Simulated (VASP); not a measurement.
# B (Pnnm) in VASP: single point with PBE

Aim: the single point of B with PBE.

All numbers are computed with VASP 6.6.1; they aren't measurements. Logs are shortened: lines on timing, memory, paths and dates and some standing lists are left out, and cuts for length are marked.

### 1 The crystal as given

It takes space group Pnnm (No. 58, orthorhombic). Conventional cell: a = 2.726 Å, b = 4.530 Å, c = 7.694 Å, α = 90.00°, β = 90.00°, γ = 90.00°. B (site symmetry 1) has 4 B at 1.61 to 1.77 Å as nearest neighbours. B (site symmetry m) is surrounded by 4 B at 1.61 to 1.75 Å.

The cell was built by a generator and needn't be a form met in nature.

### 2 Single point, PBE

File INCAR:

```
SYSTEM = B
PREC = Accurate
ENCUT = 520
EDIFF = 1E-6
ISMEAR = 0
SIGMA = 0.1
LREAL = .FALSE.
LASPH = .TRUE.
NELM = 100
ALGO = Normal
ISIF = 2
LWAVE = .FALSE.
LCHARG = .TRUE.
GGA = PE
LELF = .TRUE.
LVHAR = .TRUE.
NBANDS = 30
```

File KPOINTS:

```
regular mesh
0
G
  6 4 2
  0 0 0
```

File POSCAR:

```
B
1.0
    2.7258821900      0.0000000000      0.0000000000
    0.0000000000      4.5304882000      0.0000000000
    0.0000000000      0.0000000000      7.6936851600
B
12
Direct
    0.8842754200      0.3179978700      0.2012293300
    0.3842754200      0.1820021300      0.2987706700
    0.6157245800      0.8179978700      0.2987706700
    0.1157245800      0.6820021300      0.2012293300
    0.1157245800      0.6820021300      0.7987706700
    0.6157245800      0.8179978700      0.7012293300
    0.3842754200      0.1820021300      0.7012293300
    0.8842754200      0.3179978700      0.7987706700
    0.7474270600      0.8809678000      0.5000000000
    0.2474270600      0.6190322000      0.0000000000
    0.7525729400      0.3809678000      0.0000000000
    0.2525729400      0.1190322000      0.5000000000
```

Potentials or basis: VASP PAW PBE potentials, release 64 (B).

Command:

```console
$ cat potpaw_PBE.64/B/POTCAR > POTCAR
$ mpirun -np 1 vasp_std > vasp.out
```

OUTCAR:

```text
SYSTEM = B
   PREC = Accurate
   ENCUT = 520
   EDIFF = 1E-6
   ISMEAR = 0
   LREAL = .FALSE.
   LASPH = .TRUE.
   NELM = 100
   ISIF = 2
   GGA = PE

 ion  position               nearest neighbor table
   1  0.884  0.318  0.201-  11 1.61   2 1.67   2 1.67   4 1.77
   2  0.384  0.182  0.299-  12 1.61   1 1.67   1 1.67   3 1.77
   3  0.616  0.818  0.299-   9 1.61   4 1.67   4 1.67   2 1.77
   4  0.116  0.682  0.201-  10 1.61   3 1.67   3 1.67   1 1.77
   5  0.116  0.682  0.799-  10 1.61   6 1.67   6 1.67   8 1.77
   6  0.616  0.818  0.701-   9 1.61   5 1.67   5 1.67   7 1.77
   7  0.384  0.182  0.701-  12 1.61   8 1.67   8 1.67   6 1.77
   8  0.884  0.318  0.799-  11 1.61   7 1.67   7 1.67   5 1.77
   9  0.747  0.881  0.500-   3 1.61   6 1.61  12 1.73  12 1.75
  10  0.247  0.619  0.000-   4 1.61   5 1.61  11 1.73  11 1.75
  11  0.753  0.381  0.000-   1 1.61   8 1.61  10 1.73  10 1.75
  12  0.253  0.119  0.500-   2 1.61   7 1.61   9 1.73   9 1.75

  LATTYP: Found a simple orthorhombic cell.
 ALAT       =     2.7258821900
 B/A-ratio  =     1.6620264135
 C/A-ratio  =     2.8224569603

  Lattice vectors:

 A1 = (   2.7258821900,   0.0000000000,   0.0000000000)
 A2 = (   0.0000000000,   4.5304882000,   0.0000000000)
 A3 = (   0.0000000000,   0.0000000000,   7.6936851600)

Analysis of symmetry for initial positions (statically):
=====================================================================
 Subroutine PRICEL returns:
 Original cell was already a primitive cell.

 Routine SETGRP: Setting up the symmetry group for a
 simple orthorhombic supercell.

 Subroutine GETGRP returns: Found  8 space group operations
 (whereof  4 operations were pure point group operations)
 out of a pool of  8 trial point group operations.

The static configuration has the point symmetry C_2h.
 The point group associated with its full space group is D_2h.

Analysis of symmetry for dynamics (positions and initial velocities):
=====================================================================
 Subroutine PRICEL returns:
 Original cell was already a primitive cell.

 Routine SETGRP: Setting up the symmetry group for a
 simple orthorhombic supercell.

 Subroutine GETGRP returns: Found  8 space group operations
 (whereof  4 operations were pure point group operations)
 out of a pool of  8 trial point group operations.

The dynamic configuration has the point symmetry C_2h.
 The point group associated with its full space group is D_2h.

 Subroutine INISYM returns: Found  8 space group operations
 (whereof  4 operations are pure point group operations),
 and found     1 'primitive' translations

----------------------------------------------------------------------------------------

                                     Primitive cell

  volume of cell :      95.0138

  direct lattice vectors                    reciprocal lattice vectors
     2.725882190  0.000000000  0.000000000     0.366853712  0.000000000  0.000000000
     0.000000000  4.530488200  0.000000000     0.000000000  0.220726764  0.000000000
     0.000000000  0.000000000  7.693685160     0.000000000  0.000000000  0.129976725

  length of vectors
     2.725882190  4.530488200  7.693685160     0.366853712  0.220726764  0.129976725

  position of ions in fractional coordinates (direct lattice)
     0.884275420  0.317997870  0.201229330
     0.384275420  0.182002130  0.298770670
     0.615724580  0.817997870  0.298770670
     0.115724580  0.682002130  0.201229330
     0.115724580  0.682002130  0.798770670
     0.615724580  0.817997870  0.701229330
     0.384275420  0.182002130  0.701229330
     0.884275420  0.317997870  0.798770670
     0.747427060  0.880967800  0.500000000
     0.247427060  0.619032200  0.000000000
     0.752572940  0.380967800  0.000000000
     0.252572940  0.119032200  0.500000000

  ion indices of the primitive-cell ions
   primitive index   ion index
                 1           1
                 2           2
                 3           3
                 4           4
                 5           5
                 6           6
                 7           7
                 8           8
                 9           9
                10          10
                11          11
                12          12

----------------------------------------------------------------------------------------

 KPOINTS: regular mesh

Automatic generation of k-mesh.
 Grid dimensions read from file:
 generate k-points for:    6    4    2

 Generating k-lattice:

  Cartesian coordinates                     Fractional coordinates (reciprocal lattice)
     0.061142285  0.000000000  0.000000000     0.166666667  0.000000000  0.000000000
     0.000000000  0.055181691  0.000000000     0.000000000  0.250000000  0.000000000
     0.000000000  0.000000000  0.064988362     0.000000000  0.000000000  0.500000000

  Length of vectors
     0.061142285  0.055181691  0.064988362

  Shift w.r.t. Gamma in fractional coordinates (k-lattice)
     0.000000000  0.000000000  0.000000000

 Subroutine IBZKPT returns following result:
 ===========================================

 Found     24 irreducible k-points:

 Following reciprocal coordinates:
            Coordinates               Weight
  0.000000  0.000000  0.000000      1.000000
  0.166667  0.000000  0.000000      2.000000
  0.333333  0.000000  0.000000      2.000000
  0.500000  0.000000  0.000000      1.000000
  0.000000  0.250000  0.000000      2.000000
  0.166667  0.250000  0.000000      4.000000
[... 16 lines left out ...]
  0.333333  0.500000  0.500000      2.000000
  0.500000  0.500000  0.500000      1.000000
   k-points           NKPTS =     24   k-points in BZ     NKDIM =     24   number of bands    NBANDS=     30
   number of dos      NEDOS =    301   number of ions     NIONS =     12
   total plane-waves  NPLWV =  43200
   dimension x,y,z NGX =    20 NGY =   36 NGZ =   60
   dimension x,y,z NGXF=    40 NGYF=   72 NGZF=  120
   ions per type =              12
   NGX,Y,Z   is equivalent  to a cutoff of  12.20, 13.21, 12.96 a.u.
   NGXF,Y,Z  is equivalent  to a cutoff of  24.40, 26.42, 25.93 a.u.
 SYSTEM =  B
   PREC   = accura    normal or accurate (medium, high low for compatibility)
   ISTART =      0    job   : 0-new  1-cont  2-samecut
   ICHARG =      2    charge: 1-file 2-atom 10-const
   ISPIN  =      1    spin polarized calculation?
   LNONCOLLINEAR =      F non collinear calculations
   LSORBIT =      F    spin-orbit coupling
   LASPH  =      T    aspherical Exc in radial PAW
   ENCUT  =  520.0 eV  38.22 Ry    6.18 a.u.   5.07  8.42 14.31*2*pi/ulx,y,z
   NELM   =    100;   NELMIN=  2; NELMDL= -5     # of ELM steps
   EDIFF  = 0.1E-05   stopping-criterion for ELM
   LREAL  =      F    real-space projection
   EDIFFG = 0.1E-04   stopping-criterion for IOM
   NSW    =      0    number of steps for IOM
   IBRION =     -1    ionic relax: 0-MD 1-quasi-New 2-CG
   NFREE  =      0    steps in history (QN), initial steepest desc. (CG)
   ISIF   =      2    stress and relaxation
   ISYM   =      2    0-nonsym 1-usesym 2-fastsym
   POTIM  = 0.5000    time-step for ionic-motion
   TEBEG  =    0.0;   TEEND  =   0.0 temperature during run
   PSTRESS=    0.0 pullay stress
   NELECT =      36.0000    total number of electrons
   NUPDOWN=      -1.0000    fix difference up-down
   EMIN   =  10.00;   EMAX   =-10.00  energy-range for DOS
   EFERMI =   0.00;   METHOD = LEGACY
   ISMEAR =     0;   SIGMA  =   0.10  broadening in eV -4-tet -1-fermi 0-gaus
   EFERMI_NEDOS =   21; number of points for ismear=-14 and -15
   IALGO  =     38    algorithm
   IMIX   =      4    mixing-type and parameters
     AMIX     =   0.40;   BMIX     =  1.00
     AMIX_MAG =   1.60;   BMIX_MAG =  1.00
  volume/ion in A,a.u.               =       7.92        53.43
  Fermi-wavevector in a.u.,A,eV,Ry     =   1.184623  2.238613 19.093487  1.403332
  Thomas-Fermi vector in A             =   2.320833
   LORBIT       =      0    0 simple, 1 ext, 2 COOP (PROOUT), +10 PAW based schemes
   GGA     = PE    functional components
   LHFCALC =     F    Hartree Fock is set to
   AEXX    =    0.0000 exact exchange contribution
   IVDW    =     0    specifies the selected vdW correction
   LEPSILON=     F    determine dielectric tensor
   LRPA    =     F    only Hartree local field effects (RPA)
 non-spin polarized calculation
 Gauss-broadening in eV      SIGMA  =   0.10
  energy-cutoff  :      520.00
  volume of cell :       95.01
 maximum number of plane-waves:      2584
   NGX = 11   NGY = 17   NGZ = 29

 number of electron      35.9999999 magnetization

 Free energy of the ion-electron system (eV)
  ---------------------------------------------------
  ext. energy  EPLUGINS =         0.00000000
  ---------------------------------------------------
  free energy    TOTEN  =       -66.39014153 eV

  energy without entropy =      -66.37019053  energy(sigma->0) =      -66.38016603

 E-fermi :   4.6770     XC(G=0): -11.0975

 val. band max:        4.6320336389   @ k =   0.5000   0.2500   0.5000
 cond. band min:       4.6961928584   @ k =   0.3333   0.0000   0.5000
 fundamental gap:      0.0641592195
 Fermi energy:         4.6770316036

 k-point     1 :       0.0000    0.0000    0.0000
  band No.  band energies     occupation
      1     -10.0694      2.00000
      2      -8.4256      2.00000
      3      -8.4035      2.00000
      4      -4.7590      2.00000
      5      -3.6290      2.00000
      6      -3.0630      2.00000
[... 22 lines left out ...]
     29      14.0544      0.00000
     30      14.0571      0.00000
[... 728 lines left out ...]
  band No.  band energies     occupation
      1      -6.0714      2.00000
      2      -6.0714      2.00000
      3      -4.4307      2.00000
      4      -4.4307      2.00000
      5      -3.8277      2.00000
      6      -3.8277      2.00000
[... 22 lines left out ...]
     29      13.4494      0.00000
     30      13.5052      0.00000

------------------------ aborting loop because EDIFF is reached ----------------------------------------

  FORCE on cell =-STRESS in cart. coord.  units (eV):
  Direction    XX          YY          ZZ          XY          YZ          ZX
  --------------------------------------------------------------------------------------
  -------------------------------------------------------------------------------------
  Total       26.2386645      8.0412260     19.6536183      0.0000000      0.0000000      0.0000000
  in kB      442.4516433    135.5958358    331.4107585      0.0000000      0.0000000      0.0000000
  external PRESSURE =     303.1527459 kB  Pullay stress =       0.0000000 kB

 VOLUME and BASIS-vectors are now :
 -----------------------------------------------------------------------------
  energy-cutoff  :      520.00
  volume of cell :       95.01
      direct lattice vectors                 reciprocal lattice vectors
     2.725882190  0.000000000  0.000000000     0.366853712  0.000000000  0.000000000
     0.000000000  4.530488200  0.000000000     0.000000000  0.220726764  0.000000000
     0.000000000  0.000000000  7.693685160     0.000000000  0.000000000  0.129976725

 POSITION                                       TOTAL-FORCE (eV/Angst)
 -----------------------------------------------------------------------------------
      2.41043      1.44069      1.54820        -0.199584     -0.781765      0.002576
      1.04749      0.82456      2.29865        -0.199584      0.781765     -0.002576
      1.67839      3.70593      2.29865         0.199584     -0.781765     -0.002576
      0.31545      3.08980      1.54820         0.199584      0.781765      0.002576
      0.31545      3.08980      6.14549         0.199584      0.781765     -0.002576
      1.67839      3.70593      5.39504         0.199584     -0.781765      0.002576
      1.04749      0.82456      5.39504        -0.199584      0.781765      0.002576
      2.41043      1.44069      6.14549        -0.199584     -0.781765     -0.002576
      2.03740      3.99121      3.84684         1.883075     -0.137014      0.000000
      0.67446      2.80452      0.00000         1.883075      0.137014      0.000000
      2.05143      1.72597      0.00000        -1.883075     -0.137014      0.000000
      0.68848      0.53927      3.84684        -1.883075      0.137014     -0.000000
 -----------------------------------------------------------------------------------
    total drift:                                0.000000     -0.000000     -0.000000

  FREE ENERGIE OF THE ION-ELECTRON SYSTEM (eV)
  ---------------------------------------------------
  free  energy   TOTEN  =       -66.3901415297 eV

  energy  without entropy=      -66.3701905275  energy(sigma->0) =      -66.38016603
```

Run time: 51 s. Hardware: 1 thread of Intel Xeon Platinum 8375C at 2.90GHz (Ice Lake), shared host; peak memory 0.2 GiB.

Results:

```yaml
Free_energy: -66.3901 eV
Pressure: 30.3 GPa
Largest_force: 1.888 eV/Å
Band_gap_on_the_k_mesh: none (metal or under the smearing width)
```

Forces on the atoms (eV/Å):
```
B   -0.200 -0.782  0.003
B   -0.200  0.782 -0.003
B    0.200 -0.782 -0.003
B    0.200  0.782  0.003
B    0.200  0.782 -0.003
B    0.200 -0.782  0.003
B   -0.200  0.782  0.003
B   -0.200 -0.782 -0.003
B    1.883 -0.137  0.000
B    1.883  0.137  0.000
B   -1.883 -0.137  0.000
B   -1.883  0.137  0.000
```

Stress tensor (GPa, compression positive):
```
44.25  0.00  0.00
 0.00 13.56  0.00
 0.00  0.00 33.14
```

Caveat: the k mesh is coarse (spacing up to 0.41 Å⁻¹), so the values aren't converged; the pressure on the cell as given is tens of GPa; forces of over 1 eV/Å show positions far from the minimum, so gaps and moduli don't describe the material at rest.
